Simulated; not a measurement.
Energy ranking of Ge₄S₃ structures

Level of theory: DFT PBE, scalar-relativistic, plane waves, PAW. Settings: cutoff 420 eV, Γ-centred meshes spaced at most about 0.3 Å⁻¹, and about 0.25 Å⁻¹ or finer for metals (2π included), Gaussian smearing. No spin polarisation.

Energies over the elements count from the elements' standard structures at the same level, with no fitted energy shifts.

Temperature and zero-point effects are left out. The comparison covers the computed candidates alone. For metals, differences of a few meV/atom aren't resolved. Weakly bound directions are ill-defined at this level, which has no dispersion term (Pmm2, Amm2), and this can change margins and order among such cells. Kohn–Sham gaps at this level usually fall short of measured ones. The reference form of S is held partly by dispersion forces, which this level lacks.

Invented guesses were relaxed alike, and ends that match in structure were merged. ΔE counts from the first row. Coordination counts S atoms around Ge (those within 1.25 times the shortest such distance or 1.15 times the sum of covalent radii; a plus sign parts nearer from farther groups; the shortest distance is added where it is long for a bond; a slash parts the counts of unlike sites). The ends were matched against large subsets of the Crystallography Open Database and the Materials Project, so a missing match doesn't prove that a structure is unreported.

```
#                         reached from  type and space group  atoms  Å³/atom                  coordination  ΔE (meV/atom)  gap on mesh (eV)  in databases
1  a cell proposed by chemical analogy         Pmm2 (No. 25)     14     27.4             Ge 2/8 from 3.9 Å              0              0.00      no match
2                    H3Pd4 type (R-3m)        R-3m (No. 166)      7     19.9  Ge 3 from 2.7 Å/6 from 2.7 Å             65              0.00      no match
3  a cell proposed by chemical analogy        R-3m (No. 166)      7     19.7             Ge 3 from 2.7 Å/6             66              0.00      no match
4                  Si3As4 type (P-43m)       P-43m (No. 215)      7     21.8                          Ge 3             84              0.00      no match
5                          random cell         Amm2 (No. 38)      7     39.6                        Ge 1+1            107              1.62      no match
6  a cell proposed by chemical analogy       Pm-3m (No. 221)      7     22.0  Ge 4 from 2.7 Å/6 from 2.7 Å            125              0.00      no match
```

The lowest: Space group Pmm2 (No. 25), orthorhombic, a = 3.635 Å, b = 3.987 Å, c = 26.517 Å. Ge on its first site has 2 S at 2.34 Å and 2 Ge at 2.44 Å; around Ge on its second site lie 2 S at 2.30 Å and 2 Ge at 2.46 Å; Ge on its third site has 4 Ge at 2.44–2.46 Å; around Ge on its fourth site lie 2 S at 2.30 Å and 2 Ge at 2.46 Å; S on its first site is surrounded by 2 Ge at 2.34 Å; 9 more sites not described. Its energy over the elements is −0.08 eV/atom. It lies below the elements, which doesn't yet make it stable against other compounds or structures. An observed structure of this formula, if there is one, may be missing.

Space group Pmm2 (No. 25). a = 3.635 Å, b = 3.987 Å, c = 26.517 Å, α = 90.00°, β = 90.00°, γ = 90.00°
| atom | site | symmetry | x | y | z |
| --- | --- | --- | --- | --- | --- |
| Ge | 1d | mm2 | 0.5000 | 0.5000 | 0.4556 |
| Ge | 1a | mm2 | 0.0000 | 0.0000 | 0.3400 |
| Ge | 1b | mm2 | 0.0000 | 0.5000 | 0.3944 |
| Ge | 1d | mm2 | 0.5000 | 0.5000 | 0.6986 |
| Ge | 1a | mm2 | 0.0000 | 0.0000 | 0.8143 |
| Ge | 1c | mm2 | 0.5000 | 0.0000 | 0.7531 |
| Ge | 1d | mm2 | 0.5000 | 0.5000 | 0.1137 |
| Ge | 1c | mm2 | 0.5000 | 0.0000 | 0.0590 |
| S | 1c | mm2 | 0.5000 | 0.0000 | 0.5018 |
| S | 1c | mm2 | 0.5000 | 0.0000 | 0.2867 |
| S | 1b | mm2 | 0.0000 | 0.5000 | 0.6455 |
| S | 1b | mm2 | 0.0000 | 0.5000 | 0.8606 |
| S | 1b | mm2 | 0.0000 | 0.5000 | 0.1664 |
| S | 1a | mm2 | 0.0000 | 0.0000 | 0.0064 |

The second: Space group R-3m (No. 166), trigonal, a = 3.696 Å, c = 35.395 Å. Around Ge on its first site lie 6 S at 2.69 Å; Ge on its second site has 3 S at 2.69 Å and 3 Ge at 2.92 Å; S on a site of symmetry 3m has 6 Ge at 2.69 Å; S on a site of symmetry -3m is surrounded by 6 Ge at 2.69 Å. Counting S atoms around Ge, the first has Ge 2/8 from 3.9 Å and the second has Ge 3 from 2.7 Å/6 from 2.7 Å. The first holds Ge–Ge nets (shortest 2.44 Å); in the second the shortest Ge–Ge distance is 2.92 Å, near bonding range too. Cells relaxed within their symmetry can be saddle points.

```cif
data_structure
_symmetry_space_group_name_H-M 'P 1'
_symmetry_Int_Tables_number 1
_cell_length_a 11.9897
_cell_length_b 11.9897
_cell_length_c 11.9897
_cell_angle_alpha 17.735
_cell_angle_beta 17.735
_cell_angle_gamma 17.735
_cell_volume 139.60
loop_
_atom_site_label
_atom_site_type_symbol
_atom_site_fract_x
_atom_site_fract_y
_atom_site_fract_z
_atom_site_occupancy
Ge1 Ge 0.12062 0.12062 0.12062 1
Ge2 Ge 0.87938 0.87938 0.87938 1
Ge3 Ge 0.36146 0.36146 0.36146 1
Ge4 Ge 0.63854 0.63854 0.63854 1
S1 S 0.25890 0.25890 0.25890 1
S2 S 0.50000 0.50000 0.50000 1
S3 S 0.74110 0.74110 0.74110 1
```

Some structure types and database cells were kept out of the candidates from the start, so a known form may be missing.
